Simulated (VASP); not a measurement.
# GaCuSe2 (P4/mmm) in VASP: single point with r2SCAN

Aim: the single point of GaCuSe2 with r2SCAN.

All numbers are computed with VASP 6.6.1; they aren't measurements. Logs are shortened: lines on timing, memory, paths and dates and some standing lists are left out, and cuts for length are marked.

## 1. The structure

Symmetry: P4/mmm, No. 123, tetragonal system. Conventional cell: a = 3.730 Å, b = 3.730 Å, c = 5.255 Å, α = 90.00°, β = 90.00°, γ = 90.00°. Around Cu (site symmetry 4/mmm) lie 6 Se at 2.63 to 2.64 Å. Se (site symmetry 4/mmm) has 2 Cu at 2.63 Å and 4 Ga at 2.64 Å as nearest neighbours. Se (site symmetry 4/mmm) is surrounded by 2 Ga at 2.63 Å and 4 Cu at 2.64 Å. Ga (site symmetry 4/mmm) is surrounded by 6 Se at 2.63 to 2.64 Å.

The cell was built by a generator and needn't be a form met in nature.

## 2. Single point, r2SCAN

Input file POSCAR:

```
GaCuSe2
1.0
    3.7295628207      0.0000000000      0.0000000000
    0.0000000000      3.7295628207      0.0000000000
    0.0000000000      0.0000000000      5.2545477339
Cu Se Ga
1 2 1
Direct
    0.0000000000      0.0000000000      0.0000000000
    0.0000000000      0.0000000000      0.5000000000
    0.5000000000      0.5000000000      0.0000000000
    0.5000000000      0.5000000000      0.5000000000
```

Input file INCAR.step1:

```
SYSTEM = GaCuSe2
ALGO = Normal
EDIFF = 1E-4
ENCUT = 520
GGA = PE
ISMEAR = -1
LASPH = .TRUE.
LCHARG = .FALSE.
LREAL = .FALSE.
LWAVE = .TRUE.
NBANDS = 26
NELM = 100
PREC = Accurate
SIGMA = 0.02
```

Input file INCAR.step2:

```
SYSTEM = GaCuSe2
ALGO = Normal
EDIFF = 1E-7
ENCUT = 520
ISIF = 2
ISMEAR = -1
ISTART = 1
LASPH = .TRUE.
LCHARG = .FALSE.
LMIXTAU = .TRUE.
LREAL = .FALSE.
LWAVE = .FALSE.
METAGGA = R2SCAN
NBANDS = 26
NELM = 100
PREC = Accurate
SIGMA = 0.02
```

Input file KPOINTS:

```
k-points
0
G
  8 8 6
  0 0 0
```

Potentials or basis: VASP PAW PBE potentials, release 64 (Cu, Se, Ga_d).

Started as:

```bash
> cat potpaw_PBE.64/Cu/POTCAR potpaw_PBE.64/Se/POTCAR potpaw_PBE.64/Ga_d/POTCAR > POTCAR
> cp INCAR.step1 INCAR
> mpirun -np 1 vasp_std > vasp.out
> cp INCAR.step2 INCAR
> mpirun -np 1 vasp_std > vasp.out
```

OUTCAR:

```text
SYSTEM = GaCuSe2
   EDIFF = 1E-7
   ENCUT = 520
   ISIF = 2
   ISMEAR = -1
   ISTART = 1
   LASPH = .TRUE.
   LREAL = .FALSE.
   METAGGA = R2SCAN
   NELM = 100
   PREC = Accurate

 ion  position               nearest neighbor table
   1  0.000  0.000  0.000-   2 2.63   2 2.63   3 2.64   3 2.64   3 2.64   3 2.64
   2  0.000  0.000  0.500-   1 2.63   1 2.63   4 2.64   4 2.64   4 2.64   4 2.64
   3  0.500  0.500  0.000-   4 2.63   4 2.63   1 2.64   1 2.64   1 2.64   1 2.64
   4  0.500  0.500  0.500-   3 2.63   3 2.63   2 2.64   2 2.64   2 2.64   2 2.64

  LATTYP: Found a simple tetragonal cell.
 ALAT       =     3.7295628207
 C/A-ratio  =     1.4088910649

  Lattice vectors:

 A1 = (   3.7295628207,   0.0000000000,   0.0000000000)
 A2 = (   0.0000000000,   3.7295628207,   0.0000000000)
 A3 = (   0.0000000000,   0.0000000000,   5.2545477339)

Analysis of symmetry for initial positions (statically):
=====================================================================
 Subroutine PRICEL returns:
 Original cell was already a primitive cell.

 Routine SETGRP: Setting up the symmetry group for a
 simple tetragonal supercell.

 Subroutine GETGRP returns: Found 16 space group operations
 (whereof 16 operations were pure point group operations)
 out of a pool of 16 trial point group operations.

The static configuration has the point symmetry D_4h.

Analysis of symmetry for dynamics (positions and initial velocities):
=====================================================================
 Subroutine PRICEL returns:
 Original cell was already a primitive cell.

 Routine SETGRP: Setting up the symmetry group for a
 simple tetragonal supercell.

 Subroutine GETGRP returns: Found 16 space group operations
 (whereof 16 operations were pure point group operations)
 out of a pool of 16 trial point group operations.

The dynamic configuration has the point symmetry D_4h.

 Subroutine INISYM returns: Found 16 space group operations
 (whereof 16 operations are pure point group operations),
 and found     1 'primitive' translations

----------------------------------------------------------------------------------------

                                     Primitive cell

  volume of cell :      73.0889

  direct lattice vectors                    reciprocal lattice vectors
     3.729562821  0.000000000  0.000000000     0.268127941  0.000000000  0.000000000
     0.000000000  3.729562821  0.000000000     0.000000000  0.268127941  0.000000000
     0.000000000  0.000000000  5.254547734     0.000000000  0.000000000  0.190311336

  length of vectors
     3.729562821  3.729562821  5.254547734     0.268127941  0.268127941  0.190311336

  position of ions in fractional coordinates (direct lattice)
     0.000000000  0.000000000  0.000000000
     0.000000000  0.000000000  0.500000000
     0.500000000  0.500000000  0.000000000
     0.500000000  0.500000000  0.500000000

  ion indices of the primitive-cell ions
   primitive index   ion index
                 1           1
                 2           2
                 3           3
                 4           4

----------------------------------------------------------------------------------------

 KPOINTS: k-points

Automatic generation of k-mesh.
 Grid dimensions read from file:
 generate k-points for:    8    8    6

 Generating k-lattice:

  Cartesian coordinates                     Fractional coordinates (reciprocal lattice)
     0.033515993  0.000000000  0.000000000     0.125000000  0.000000000  0.000000000
     0.000000000  0.033515993  0.000000000     0.000000000  0.125000000  0.000000000
     0.000000000  0.000000000  0.031718556     0.000000000  0.000000000  0.166666667

  Length of vectors
     0.033515993  0.033515993  0.031718556

  Shift w.r.t. Gamma in fractional coordinates (k-lattice)
     0.000000000  0.000000000  0.000000000

 Subroutine IBZKPT returns following result:
 ===========================================

 Found     60 irreducible k-points:

 Following reciprocal coordinates:
            Coordinates               Weight
  0.000000  0.000000  0.000000      1.000000
  0.125000  0.000000  0.000000      4.000000
  0.250000  0.000000  0.000000      4.000000
  0.375000  0.000000  0.000000      4.000000
  0.500000  0.000000  0.000000      2.000000
  0.125000  0.125000  0.000000      4.000000
[... 16 lines left out ...]
  0.375000  0.125000  0.166667     16.000000
  0.500000  0.125000  0.166667      8.000000
 [... further k-points ...]
   k-points           NKPTS =     60   k-points in BZ     NKDIM =     60   number of bands    NBANDS=     26
   number of dos      NEDOS =    301   number of ions     NIONS =      4
   total plane-waves  NPLWV =  31360
   dimension x,y,z NGX =    28 NGY =   28 NGZ =   40
   dimension x,y,z NGXF=    56 NGYF=   56 NGZF=   80
   ions per type =               1   2   1
   NGX,Y,Z   is equivalent  to a cutoff of  12.48, 12.48, 12.66 a.u.
   NGXF,Y,Z  is equivalent  to a cutoff of  24.96, 24.96, 25.31 a.u.
 SYSTEM =  GaCuSe2
   PREC   = accura    normal or accurate (medium, high low for compatibility)
   ISTART =      1    job   : 0-new  1-cont  2-samecut
   ICHARG =      0    charge: 1-file 2-atom 10-const
   ISPIN  =      1    spin polarized calculation?
   LNONCOLLINEAR =      F non collinear calculations
   LSORBIT =      F    spin-orbit coupling
   LASPH  =      T    aspherical Exc in radial PAW
   ENCUT  =  520.0 eV  38.22 Ry    6.18 a.u.   6.93  6.93  9.77*2*pi/ulx,y,z
   NELM   =    100;   NELMIN=  2; NELMDL=  0     # of ELM steps
   EDIFF  = 0.1E-06   stopping-criterion for ELM
   LREAL  =      F    real-space projection
   EDIFFG = 0.1E-05   stopping-criterion for IOM
   NSW    =      0    number of steps for IOM
   IBRION =     -1    ionic relax: 0-MD 1-quasi-New 2-CG
   NFREE  =      0    steps in history (QN), initial steepest desc. (CG)
   ISIF   =      2    stress and relaxation
   ISYM   =      2    0-nonsym 1-usesym 2-fastsym
   POTIM  = 0.5000    time-step for ionic-motion
   TEBEG  =    0.0;   TEEND  =   0.0 temperature during run
   PSTRESS=    0.0 pullay stress
   NELECT =      36.0000    total number of electrons
   NUPDOWN=      -1.0000    fix difference up-down
   EMIN   =  10.00;   EMAX   =-10.00  energy-range for DOS
   EFERMI =   0.00;   METHOD = LEGACY
   ISMEAR =    -1;   SIGMA  =   0.02  broadening in eV -4-tet -1-fermi 0-gaus
   EFERMI_NEDOS =   21; number of points for ismear=-14 and -15
   IALGO  =     38    algorithm
   IMIX   =      4    mixing-type and parameters
     AMIX     =   0.40;   BMIX     =  1.00
     AMIX_MAG =   1.60;   BMIX_MAG =  1.00
  volume/ion in A,a.u.               =      18.27       123.31
  Fermi-wavevector in a.u.,A,eV,Ry     =   1.292881  2.443191 22.742705  1.671542
  Thomas-Fermi vector in A             =   2.424561
   LORBIT       =      0    0 simple, 1 ext, 2 COOP (PROOUT), +10 PAW based schemes
   METAGGA = R2SCAN    functional components
   LHFCALC =     F    Hartree Fock is set to
   AEXX    =    0.0000 exact exchange contribution
   IVDW    =     0    specifies the selected vdW correction
   LEPSILON=     F    determine dielectric tensor
   LRPA    =     F    only Hartree local field effects (RPA)
 non-spin polarized calculation
  energy-cutoff  :      520.00
  volume of cell :       73.09
 maximum number of plane-waves:      1986
 NGX is ok and might be reduce to    28
   NGX = 13   NGY = 13   NGZ = 19

 number of electron      36.0000017 magnetization

 Free energy of the ion-electron system (eV)
  ---------------------------------------------------
  ext. energy  EPLUGINS =         0.00000000
  ---------------------------------------------------
  free energy    TOTEN  =       -52.03852152 eV

  energy without entropy =      -52.03479425  energy(sigma->0) =      -52.03665788

 E-fermi :   5.4230     XC(G=0): -11.4293

 val. band max:        5.4074762895   @ k =   0.3750   0.0000   0.3333
 cond. band min:       5.4242280617   @ k =   0.3750   0.1250   0.3333
 fundamental gap:      0.0167517722
 Fermi energy:         5.4229916549

 k-point     1 :       0.0000    0.0000    0.0000
  band No.  band energies     occupation
      1     -10.5240      2.00000
      2     -10.2795      2.00000
      3     -10.2736      2.00000
      4     -10.2177      2.00000
      5     -10.2177      2.00000
      6     -10.0681      2.00000
[... 18 lines left out ...]
     25      14.1233      0.00000
     26      14.2937      0.00000

 k-point     2 :       0.1250    0.0000    0.0000
  band No.  band energies     occupation
      1     -10.4978      2.00000
      2     -10.2865      2.00000
      3     -10.2695      2.00000
      4     -10.2206      2.00000
      5     -10.2175      2.00000
      6      -9.9611      2.00000
[... 18 lines left out ...]
     25      14.0505      0.00000
     26      14.8589      0.00000

 k-point     3 :       0.2500    0.0000    0.0000
  band No.  band energies     occupation
      1     -10.4513      2.00000
      2     -10.3033      2.00000
      3     -10.2599      2.00000
      4     -10.2273      2.00000
      5     -10.2168      2.00000
      6      -9.6317      2.00000
[... 18 lines left out ...]
     25      14.4679      0.00000
     26      14.8662      0.00000

 k-point     4 :       0.3750    0.0000    0.0000
  band No.  band energies     occupation
      1     -10.4173      2.00000
      2     -10.3199      2.00000
      3     -10.2501      2.00000
      4     -10.2340      2.00000
      5     -10.2161      2.00000
      6      -9.1282      2.00000
[... 18 lines left out ...]
     25      13.3730      0.00000
     26      14.1964      0.00000
[... 496 lines left out ...]
      1     -10.4352      2.00000
      2     -10.3340      2.00000
      3     -10.2548      2.00000
      4     -10.2276      2.00000
      5     -10.2197      2.00000
      6      -9.4028      2.00000
[... 18 lines left out ...]
     25      13.0238      0.00000
     26      14.2383      0.00000

 k-point    23 :       0.3750    0.1250    0.1667
  band No.  band energies     occupation
      1     -10.4028      2.00000
      2     -10.3619      2.00000
      3     -10.2441      2.00000
      4     -10.2341      2.00000
      5     -10.2189      2.00000
      6      -8.9231      2.00000
[... 18 lines left out ...]
     25      13.8252      0.00000
     26      14.0815      0.00000

 k-point    24 :       0.5000    0.1250    0.1667
  band No.  band energies     occupation
      1     -10.3844      2.00000
      2     -10.3791      2.00000
      3     -10.2395      2.00000
      4     -10.2368      2.00000
      5     -10.2185      2.00000
      6      -8.5546      2.00000
[... 18 lines left out ...]
     25      13.3150      0.00000
     26      14.4042      0.00000

 [... further k-points ...]

------------------------ aborting loop because EDIFF is reached ----------------------------------------

  FORCE on cell =-STRESS in cart. coord.  units (eV):
  Direction    XX          YY          ZZ          XY          YZ          ZX
  --------------------------------------------------------------------------------------
  -------------------------------------------------------------------------------------
  Total        0.1812038      0.1812038     -0.1372188      0.0000000     -0.0000000      0.0000000
  in kB        3.9721592      3.9721592     -3.0079664      0.0000000     -0.0000000      0.0000000
  external PRESSURE =       1.6454507 kB  Pullay stress =       0.0000000 kB

 VOLUME and BASIS-vectors are now :
 -----------------------------------------------------------------------------
  energy-cutoff  :      520.00
  volume of cell :       73.09
      direct lattice vectors                 reciprocal lattice vectors
     3.729562821  0.000000000  0.000000000     0.268127941  0.000000000  0.000000000
     0.000000000  3.729562821  0.000000000     0.000000000  0.268127941  0.000000000
     0.000000000  0.000000000  5.254547734     0.000000000  0.000000000  0.190311336

 POSITION                                       TOTAL-FORCE (eV/Angst)
 -----------------------------------------------------------------------------------
      0.00000      0.00000      0.00000         0.000000      0.000000      0.000000
      0.00000      0.00000      2.62727         0.000000      0.000000      0.000000
      1.86478      1.86478      0.00000         0.000000      0.000000      0.000000
      1.86478      1.86478      2.62727         0.000000      0.000000      0.000000
 -----------------------------------------------------------------------------------
    total drift:                                0.000000      0.000000      0.000000

  FREE ENERGIE OF THE ION-ELECTRON SYSTEM (eV)
  ---------------------------------------------------
  free  energy   TOTEN  =       -52.0385215180 eV

  energy  without entropy=      -52.0347942487  energy(sigma->0) =      -52.03665788
```

Run time: 3.9 min. Hardware: 1 thread of AMD EPYC 9R45 (Zen 5), shared host; peak memory 0.23 GiB.

What came out:

```
Free energy            : -52.0385 eV
Pressure               : 0.2 GPa
Band gap on the k mesh : none (metal or under the smearing width)
```

Caveat: the PAW data sets were made with another functional, which shifts forces and pressure a little; the run has no spin polarisation.
